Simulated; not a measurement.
## VN

VN is taken as an unrelaxed test cell, picked because its SCF is hard, 2 atoms in the cell.

```xyz
2
Lattice="0.0000 2.0700 2.0700 2.0700 0.0000 2.0700 2.0700 2.0700 0.0000" Properties=species:S:1:pos:R:3 pbc="T T T"
V     0.0000    0.0000    0.0000
N     2.0889    2.0752    2.1884
```

Numbers behind element symbols give the atom's place in this list.

The calculation used DFT, PBE+U, PAW (an earlier, harder data set), plane waves, scalar-relativistic.

| Setting | Value |
| --- | --- |
| Hubbard term (Dudarev form) | U − J = 3 eV on V d |
| Plane-wave cutoff | 870 eV |
| k-point mesh | 5×5×5 (Γ-centred) |
| Occupations | cold (Marzari–Vanderbilt) smearing, 0.1 eV |

Site moments are integrals over atomic spheres and don't add up to the total.

A static U favours moments and orbital order; the result depends on U and need not be the measured state. With one magnetic atom in the cell its copies can only be parallel; orders in a larger cell may lie lower. “Lowest” counts the states that runs reported: inside its search one run met a state 6.3 meV/atom lower still, and didn't report it as its result.

Only collinear orders within this cell were tried; the true ground state may need a larger cell. No run without spin polarisation was made.

Question: Which state comes out lowest among 3 converged runs with various starts and settings? Give the order and the site moments.

Answer: Spin-polarised, site moments V1 1.44 μB, total 1.90 μB per cell.

Of two timed runs behind this (PBE+U single point; inputs of 2 atoms), the shorter needed 8.4 s of wall time and the longer 62 s, on 2 threads (processor not recorded). The program was a development build.
